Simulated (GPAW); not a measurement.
## BAs in GPAW: the effect of functional

BAs:

```
B As
1.0
     2.93437    0.00000    0.00000
     0.00000    2.93437    0.00000
     0.00000    0.00000    2.93437
B As
1 1
Direct
  0.50000 0.50000 0.50000
  0.00000 0.00000 0.00000
```

The cell was built by a generator and needn't be a form met in nature.

Alike in all runs:

```yaml
Program: GPAW 26.7.0
Task: relaxation of cell and atoms
Cutoff: 800 eV
Basis: pw
k_mesh: 9 × 9 × 9
Occupations: fermi-dirac, width 0.05 eV
Spin: no spin polarisation
```

Each run relaxes the cell or the atoms first.

| functional | potentials or basis | relaxed volume (Å³/atom) |
| --- | --- | --- |
| revPBE | the program's PAW data sets (release 1.2.1) made for this functional | 12.84 |
| BLYP | PAW data sets generated in the run's folder for this functional | 14.10 |
| r2SCAN | GPAW PAW data sets (gpaw-data 1.2.1) | ? |

Problem. What does the run with functional r2SCAN give?

Solution. Relaxed volume 12.63 Å³/atom.

Caveats: the real-space grid changes only in steps as the cell moves; the relaxation stopped at its first step, so nothing moved (some runs); the PAW data sets were made with another functional, which shifts forces and pressure a little (some runs).

Wall time of the runs with 2 atoms in the input: revPBE cell relaxation, 21 s; r2SCAN cell relaxation, 22 s; BLYP cell relaxation, 27 s. They ran on one thread of Arm Neoverse V1. Each time covers all that its run computed. The hosts were shared, so the times are rough.
